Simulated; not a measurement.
# C: the cost of one run

Program: an electronic-structure code. Level of theory: DFT PBE, scalar-relativistic, plane waves, PAW. These are calculated values, not measurements.

## Step 1: The starting structure

The structure is cubic, space group Ia-3 (No. 206). The conventional cell has a = 4.252 Å, b = 4.252 Å, c = 4.252 Å, α = 90.00°, β = 90.00°, γ = 90.00°. C (site symmetry 3) has 4 C at 1.49 to 1.53 Å as nearest neighbours.

As a file:

```cif
data_structure
_symmetry_space_group_name_H-M 'P 1'
_symmetry_Int_Tables_number 1
_cell_length_a 3.6820
_cell_length_b 3.6820
_cell_length_c 3.6820
_cell_angle_alpha 109.471
_cell_angle_beta 109.471
_cell_angle_gamma 109.471
_cell_volume 38.43
loop_
_atom_site_label
_atom_site_type_symbol
_atom_site_fract_x
_atom_site_fract_y
_atom_site_fract_z
_atom_site_occupancy
C1 C 0.70215 0.70215 0.70215 1
C2 C 0.50000 0.00000 0.79785 1
C3 C 0.79785 0.50000 0.00000 1
C4 C 0.00000 0.79785 0.50000 1
C5 C 0.29785 0.29785 0.29785 1
C6 C 0.50000 0.00000 0.20215 1
C7 C 0.20215 0.50000 0.00000 1
C8 C 0.00000 0.20215 0.50000 1
```

Recipe of the guess: 4-connected net of one element (Ia-3, No. 206). The dimensions are guesses.

## Step 2: Probe: one point on a coarse mesh

The input, input.yaml:

```yaml
crystal:
  lattice:
    - [-2.12580339, 2.12580339, 2.12580339]
    - [2.12580339, -2.12580339, 2.12580339]
    - [2.12580339, 2.12580339, -2.12580339]
  atoms:
    - { symbol: C, position: [0.70214999, 0.70214999, 0.70214999] }
    - { symbol: C, position: [0.5, 0.0, 0.79785001] }
    - { symbol: C, position: [0.79785001, 0.5, 0.0] }
    - { symbol: C, position: [0.0, 0.79785001, 0.5] }
    - { symbol: C, position: [0.29785001, 0.29785001, 0.29785001] }
    - { symbol: C, position: [0.5, 0.0, 0.20214999] }
    - { symbol: C, position: [0.20214999, 0.5, 0.0] }
    - { symbol: C, position: [0.0, 0.20214999, 0.5] }
basis:
  ecutwfc: 420
kpoints:
  mp_grid: { grid: [6, 6, 6] }
hamiltonian:
  xc: pbe
scf:
  occupations: { method: gaussian, width: 0.1 }
  lower_state_search: "off"
output:
  forces: true
  stress: true
  eigenvalues: true
```

Command:

```console
> dft run input.yaml --threads 1 --pin off --max-ram 2048MiB --backend cpu --events-out ev --progress --plain --runs-dir out
```

What time and memory should one allow on 1 thread of Arm Neoverse V2, shared host?

About 1.3 s, with a peak of 0.27 GiB.
